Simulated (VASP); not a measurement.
**From an unnamed-code input to VASP: AlP (zincblende)**

Unnamed-code input

```yaml
crystal:
  lattice:
    - [0.0, 2.7392572088, 2.7392572088]
    - [2.7392572088, 0.0, 2.7392572088]
    - [2.7392572088, 2.7392572088, 0.0]
  atoms:
    - { symbol: Al, position: [0.0, 0.0, 0.0] }
    - { symbol: P, position: [0.25, 0.25, 0.25] }
kpoints:
  mp_grid: { grid: [6, 6, 6] }
hamiltonian:
  xc: pbe
scf:
  occupations: { method: fixed }
dielectric: {}
```

Q: Write VASP inputs for this cell and level of theory.

A: 

INCAR

```
NELM = 120
LASPH = .TRUE.
PREC = Accurate
LCHARG = .FALSE.
GGA = PE
ISMEAR = 0
ISIF = 2
NBANDS = 11
IBRION = -1
LWAVE = .FALSE.
LREAL = .FALSE.
NSW = 0
EDIFF = 1E-8
ENCUT = 520
SIGMA = 0.01
LEPSILON = .TRUE.
```

KPOINTS

```
KPOINTS created by Atomic Simulation Environment
0
Gamma
10 10 10
0 0 0
```

POSCAR

```
Al P
 1.0000000000000000
     0.0000000000000000    2.7392572088392972    2.7392572088392972
     2.7392572088392972    0.0000000000000000    2.7392572088392972
     2.7392572088392972    2.7392572088392972    0.0000000000000000
 Al  P
   1   1
Cartesian
  0.0000000000000000  0.0000000000000000  0.0000000000000000
  1.3696286044196486  1.3696286044196486  1.3696286044196486
```

VASP ran with the recommended PBE PAW datasets (8 valence electrons in the cell). Other inputs would serve too.

```csv
,unnamed code,VASP
"ε∞ with local fields (xx, yy, zz)","8.09, 8.09, 8.09","8.17, 8.17, 8.17"
"mean Born charge by atom, in the order of the cell","2.24, -2.24 e","2.24, -2.24 e"
```

Datasets and cutoffs are each program's own. VASP's cell holds 8 valence electrons and the unnamed code's 8. The unnamed code refines its k mesh for the response by itself, so the meshes differ.

The VASP run behind this (2 atoms in its input) needed 4.3 min on one MPI rank of Intel Xeon Platinum 8488C. The command was `mpirun -np 1 vasp_std`. The host was shared with other jobs.
